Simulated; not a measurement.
Gaps and volumes of ordered (Al,Y)N (wurtzite)

Small ordered supercells, each relaxed with r2SCAN in a plane-wave code; x is the share of Y. They stand for particular orderings, not for the random alloy. No spin polarisation and no zero-point or thermal terms; whether a cell exists isn't addressed.

YAl₃N₄ (Pm, 8 atoms):
```cif
data_structure
_symmetry_space_group_name_H-M 'Pm'
_symmetry_Int_Tables_number 6
_cell_length_a 5.1606
_cell_length_b 3.2603
_cell_length_c 5.7720
_cell_angle_alpha 90.000
_cell_angle_beta 90.942
_cell_angle_gamma 90.000
_cell_volume 97.10
loop_
_atom_site_label
_atom_site_type_symbol
_atom_site_symmetry_multiplicity
_atom_site_Wyckoff_symbol
_atom_site_fract_x
_atom_site_fract_y
_atom_site_fract_z
_atom_site_occupancy
Al1 Al 1 a 0.00130 0.00000 0.32254 1
Al2 Al 1 b 0.99670 0.50000 0.84673 1
Al3 Al 1 b 0.51045 0.50000 0.16432 1
Y1 Y 1 a 0.51409 0.00000 0.66236 1
N1 N 1 a 0.63627 0.00000 0.29580 1
N2 N 1 b 0.64033 0.50000 0.87223 1
N3 N 1 b 0.13392 0.50000 0.17064 1
N4 N 1 a 0.06694 0.00000 0.66538 1
```

Y₃AlN₄ (Pm, 8 atoms):
```cif
data_structure
_symmetry_space_group_name_H-M 'Pm'
_symmetry_Int_Tables_number 6
_cell_length_a 5.0915
_cell_length_b 3.7245
_cell_length_c 6.6104
_cell_angle_alpha 90.000
_cell_angle_beta 90.041
_cell_angle_gamma 90.000
_cell_volume 125.35
loop_
_atom_site_label
_atom_site_type_symbol
_atom_site_symmetry_multiplicity
_atom_site_Wyckoff_symbol
_atom_site_fract_x
_atom_site_fract_y
_atom_site_fract_z
_atom_site_occupancy
Al1 Al 1 a 0.00718 0.00000 0.34234 1
Y1 Y 1 b 0.03845 0.50000 0.83436 1
Y2 Y 1 b 0.54042 0.50000 0.17549 1
Y3 Y 1 a 0.53780 0.00000 0.64989 1
N1 N 1 a 0.64211 0.00000 0.33035 1
N2 N 1 b 0.57825 0.50000 0.83444 1
N3 N 1 b 0.08013 0.50000 0.19869 1
N4 N 1 a 0.07566 0.00000 0.63443 1
```

Y₃AlN₄ (Cm, 8 atoms, coordination lost):
```cif
data_structure
_symmetry_space_group_name_H-M 'Cm'
_symmetry_Int_Tables_number 8
_cell_length_a 12.1024
_cell_length_b 3.7146
_cell_length_c 6.7045
_cell_angle_alpha 90.000
_cell_angle_beta 123.349
_cell_angle_gamma 90.000
_cell_volume 251.78
loop_
_atom_site_label
_atom_site_type_symbol
_atom_site_symmetry_multiplicity
_atom_site_Wyckoff_symbol
_atom_site_fract_x
_atom_site_fract_y
_atom_site_fract_z
_atom_site_occupancy
Al1 Al 2 a 0.99143 0.00000 0.63784 1
Y1 Y 2 a 0.28732 0.00000 0.63230 1
N1 N 2 a 0.79437 0.00000 0.45085 1
N2 N 2 a 0.04629 0.00000 0.42316 1
Y2 Y 2 a 0.03177 0.50000 0.22008 1
Y3 Y 2 a 0.75701 0.00000 0.07837 1
N3 N 2 a 0.31601 0.00000 0.98688 1
N4 N 2 a 0.02579 0.50000 0.82053 1
```

d is direct, i indirect.
```csv
cell,x,volume (Å³/atom),"gap, PBE (eV)","gap, r2SCAN (eV)","gap, HSE06 (eV)"
"YAl3N4 (Pm, 8 atoms)",0.250,12.14,2.29 i (E → Γ),2.77 i (E → Γ),3.49 i (E → Γ)
"Y3AlN4 (Pm, 8 atoms)",0.750,15.67,1.81 d (Γ),2.21 d (Γ),2.81 d (Γ)
"Y3AlN4 (Cm, 8 atoms, coordination lost)",0.750,15.74,1.81 i (L₂ → Γ),2.21 i (L₂ → Γ),2.82 i (L₂ → Γ)
```

(1) Which of the orderings at x = 0.750 has the lowest r2SCAN energy?

Results:

(1) Y₃AlN₄ (Pm, 8 atoms); above it Y₃AlN₄ (Cm, 8 atoms, coordination lost) by 9 meV an atom.

The meshes of the hybrids are coarse, so their gaps aren't converged to the digits shown.

Wall times with 8 atoms in the input: PBE band structure (3 runs), 9.2 to 21 s each on 2 to 4 threads; r2SCAN single point (3 runs), 14 to 46 s each on 2 to 4 threads; PBE relaxation (3 runs), 35 to 73 s each on 2 to 4 threads; r2SCAN relaxation (3 runs), 39 to 74 s each on 2 to 4 threads; HSE06 single point (3 runs), 44 to 96 s each on 2 to 4 threads, plus one NVIDIA H100 GPU for one of the runs. They ran on 2 to 4 threads of AMD EPYC 7R13 (Zen 3) or Arm Neoverse V1, plus one NVIDIA H100 GPU for one of the runs. Launch command of the longest: `dft run input.yaml --threads 4 --pin off --max-ram 6451MiB --backend cpu --events-out ev --progress --plain --runs-dir out`. Each time covers all that its run computed. The hosts were shared with other jobs. The program was a development build.
